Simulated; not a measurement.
The elements of this relaxed trial crystal are hidden behind letters.

```
lattice vectors (Å)
   5.0189    0.0000    0.0000
  -2.5094    4.3465    0.0000
   0.0000    0.0000    5.3384
fractional positions
X 0.0000 0.0000 0.0000
Z 0.3333 0.6667 0.5000
Z 0.6667 0.3333 0.5000
Z 0.3333 0.6667 0.0000
Z 0.6667 0.3333 0.0000
Z 0.0000 0.0000 0.5000
```

Computed with DFT PBE, scalar-relativistic, plane waves, PAW. The final run on the 6-atom cell used 420 eV, a Γ-centred 6×6×6 mesh, 0.10 eV smearing and no spin polarisation.

```
Space group                              : P6/mmm (No. 191)
Conventional cell                        : a = 5.019 Å, c = 5.338 Å
Volume per atom                          : 19.41 Å³
Density                                  : 5.73 g/cm³
Energy over the elements                 : +0.16 eV/atom
Gap on the 6×6×6 mesh of the 6-atom cell : 0 eV (a metal)
```

Energies are uncorrected and count from the elements' standard states at the same level.

Q: X is a p-block element of period 3 and Z is a p-block element of period 4. Which elements are they?

A: X = Al, Z = As, so the formula is AlAs5. Density times volume gives a mean mass of 5.73 × 19.41/1.6605 = 67.0 u per atom, and this set has 66.9 u. Al has 2 As at 2.67 Å and 6 As at 2.90 Å; As on a site of symmetry -6m2 is surrounded by 2 As at 2.67 Å and 6 As at 2.90 Å; As on a second site of symmetry -6m2 is surrounded by 2 As at 2.67 Å, 3 Al at 2.90 Å and 3 As at 2.90 Å; 1 more site not described. Other sets within the hints have nearly the same mass, so mass alone doesn't settle it; this one was computed.

A structure relaxed within its symmetry needn't be a true minimum. Another cell of the same search, in P-3m1, lies 241 meV/atom lower, so this cell isn't the stable form at this level.

Timing: 3 of the runs behind this (PBE cell relaxation; inputs of 6 to 12 atoms) needed 51 to 94 s of wall time each, on 1 to 4 threads of AMD EPYC 7R43 (Zen 3). Launch command of the longest: `dft run input.yaml --threads 4 --pin off --max-ram 10240MiB --backend cpu --events-out ev --progress --plain --runs-dir out`. The hosts were shared with other jobs. The program was a development build.
